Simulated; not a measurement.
# ScAl2As3: a bulk modulus from differences

The structure comes from a proposed guess, relaxed at this level; another structure or a mixture of phases may lie lower.

All numbers below come from an electronic-structure code, DFT PBE, scalar-relativistic, plane waves, PAW. The final run on the 6-atom cell used 420 eV, a Γ-centred 12×12×4 mesh, 0.02 eV smearing and no spin polarisation.

```
Sc Al As
1.0
     3.99517    0.00000    0.00000
    -1.99759    3.45992    0.00000
     0.00000    0.00000   10.10221
Sc Al As
1 2 3
Direct
  0.00000 0.00000 0.05988
  0.00000 0.00000 0.75228
  0.33333 0.66667 0.42377
  0.66667 0.33333 0.85925
  0.00000 0.00000 0.51071
  0.33333 0.66667 0.18411
```

The cell was set to several volumes, with shape and atoms relaxed at each where symmetry leaves them free. Pressure is positive in compression, and energies count from the lowest row.

```
row  V (Å³/atom)  P (GPa)  ΔE (meV/atom)  gap on mesh (eV)
  1       20.481    10.63           83.1              0.33
  2       21.179     7.33           44.2              0.45
  3       21.877        ?              ?                 ?
  4       22.576     2.07            4.4              0.62
  5       23.274     0.00            0.0              0.70
  6       23.972    -1.77            3.9              0.77
  7       24.670    -3.28           15.0              0.79
  8       25.601    -4.94           39.1              0.75
```

Question: Find B = −V·ΔP/ΔV from rows 4 and 6 and from rows 1 and 2, and from the two its slope B′ and its value B0 at zero pressure.

Answer: Rows 4 and 6 give −(22.576 + 23.972)/2 × (-1.77 − (2.07))/(23.972 − 22.576) = 64.0 GPa at a mean pressure of 0.15 GPa. Rows 1 and 2 give −(20.481 + 21.179)/2 × (7.33 − (10.63))/(21.179 − 20.481) = 98.5 GPa at a mean pressure of 8.98 GPa. So B′ = (98.5 − 64.0)/(8.98 − (0.15)) = 3.91 and B0 = 64.0 − 3.91 × (0.15) = 63.4 GPa. A third-order Birch–Murnaghan fit to all the energies gives B0 = 63.6 GPa and B′ = 4.2.

Question: Estimate the pressure and energy of row 3.

Answer: From row 5, V0 = 23.274 × (1 + (0.00)/63.4) = 23.274 Å³/atom. Murnaghan's form P = (B0/B′)·[(V0/V)^B′ − 1] gives (63.4/3.91) × [(23.274/21.877)^3.91 − 1] = 4.44 GPa; the computed pressure is 4.50 GPa, so the estimate is off by -0.06 GPa. The work of compression from row 4, with the mean of the two pressures, gives ΔE = 4.4 + (4.44 + 2.07)/2 × (22.576 − 21.877)/160.2 × 1000 = 18.6 meV/atom (1 eV/Å³ = 160.2 GPa); the computed value is 18.6 meV/atom.

Question: Fit the gap against pressure through the other rows and estimate it at the computed pressure of row 3.

Answer: Over the 7 rows the mean pressure is 1.4343 GPa and the mean gap is 0.630 eV. The sums of products of deviations are S_xx = 194.9 and S_xy = -5.895, so the slope is -5.895/194.9 = -0.03025 (r = -0.98, rms misfit 0.04 eV). At 4.50 GPa the line gives 0.630 + (-0.03025) × (4.50 − 1.4343) = 0.54 eV. The computed value is 0.54 eV, so the line is off by 0.00 eV, no more than the largest miss among the fitted rows (0.07 eV).

Kohn–Sham gaps at this level usually fall short of measured ones. All volumes keep the k mesh of the relaxed cell. A later test with randomly moved atoms came back to the same energy, though modes that don't fit the test's cell weren't probed.

Wall-clock times with 6 atoms in the input, where recorded: PBE cell relaxation (2 runs), 27 to 74 s each; PBE fixed-volume relaxation (7 runs), 65 s to 1.7 min each. They ran on one thread of Intel Xeon 6975P-C (Granite Rapids). Launch command: `dft run input.yaml --threads 1 --pin off --max-ram 2560MiB --backend cpu --events-out ev --progress --plain --runs-dir out`. The times give a sense of scale, and aren't a controlled comparison. The hosts were shared, so the times are rough. The program was a development build.
